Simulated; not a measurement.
LiF, CsCl type, relaxed with r2SCAN. The symmetry is Pm-3m (No. 221, cubic); conventional cell a = 2.516 Å, 7.97 Å³ an atom. Li is surrounded by 8 F at 2.18 Å; F is surrounded by 8 Li at 2.18 Å.

```cif
data_structure
_symmetry_space_group_name_H-M 'Pm-3m'
_symmetry_Int_Tables_number 221
_cell_length_a 2.5163
_cell_length_b 2.5163
_cell_length_c 2.5163
_cell_angle_alpha 90.000
_cell_angle_beta 90.000
_cell_angle_gamma 90.000
_cell_volume 15.93
loop_
_atom_site_label
_atom_site_type_symbol
_atom_site_symmetry_multiplicity
_atom_site_Wyckoff_symbol
_atom_site_fract_x
_atom_site_fract_y
_atom_site_fract_z
_atom_site_occupancy
Li1 Li 1 a 0.00000 0.00000 0.00000 1
F1 F 1 b 0.50000 0.50000 0.50000 1
```

3 runs of the program on this cell differ in the functional (and in the settings that go with it). Levels are in eV from each run's valence top; v1 is the last filled band, c1 the first empty one.

Run A, mean stress +0.8 GPa (compression positive):
```tsv
point	v4	v3	v2	v1	c1	c2
Γ	-22.67	-0.76	-0.76	-0.76	10.17	21.47
X	-22.15	-4.11	-0.32	-0.32	11.69	17.11
M	-21.54	-3.64	-3.64	0.00	15.94	16.57
R	-21.04	-2.56	-2.56	-2.56	13.52	13.52
```

Run B, mean stress +0.6 GPa (compression positive):
```tsv
point	v4	v3	v2	v1	c1	c2
Γ	-22.68	-0.76	-0.76	-0.76	10.93	22.24
X	-22.15	-4.13	-0.31	-0.31	12.46	17.90
M	-21.54	-3.66	-3.66	0.00	16.71	17.36
R	-21.04	-2.57	-2.57	-2.57	14.29	14.29
```

Run C, mean stress +0.4 GPa (compression positive):
```tsv
point	v4	v3	v2	v1	c1	c2
Γ	-27.47	-0.87	-0.87	-0.87	20.49	31.92
X	-26.90	-4.63	-0.37	-0.37	22.11	28.18
M	-26.24	-4.08	-4.08	0.00	26.24	27.54
R	-25.68	-2.98	-2.98	-2.98	23.81	23.81
```

Question: Match the runs to HSE06, PBE0, Hartree-Fock.

Answer: A is HSE06, B is PBE0, C is Hartree-Fock. In order of the gap: HSE06 10.17, PBE0 10.93, Hartree-Fock 20.49 eV.

Spin-unpolarised throughout. Whether this structure exists isn't addressed.

The stress of a hybrid is loosely converged in these runs.

The meshes of the hybrids are coarse, so their gaps aren't converged to the digits shown.

Timing: 6 timed runs behind this (inputs of 2 atoms) took 2.1 to 70 s of wall time each (median 43 s), on 2 threads of Intel Xeon at 2.5 GHz (Skylake/Cascade Lake). Among them: PBE band structure, 2.1 s; r2SCAN relaxation, 10 s; PBE relaxation, 21 s; HSE06 single point, 65 s; PBE0 single point, 66 s. Launch command: `dft run input.yaml --threads 2 --pin off --max-ram 2211MiB --backend cpu --events-out ev --progress --plain --runs-dir out`. This isn't a like-for-like benchmark. The hosts were shared with other jobs. The program was a development build.
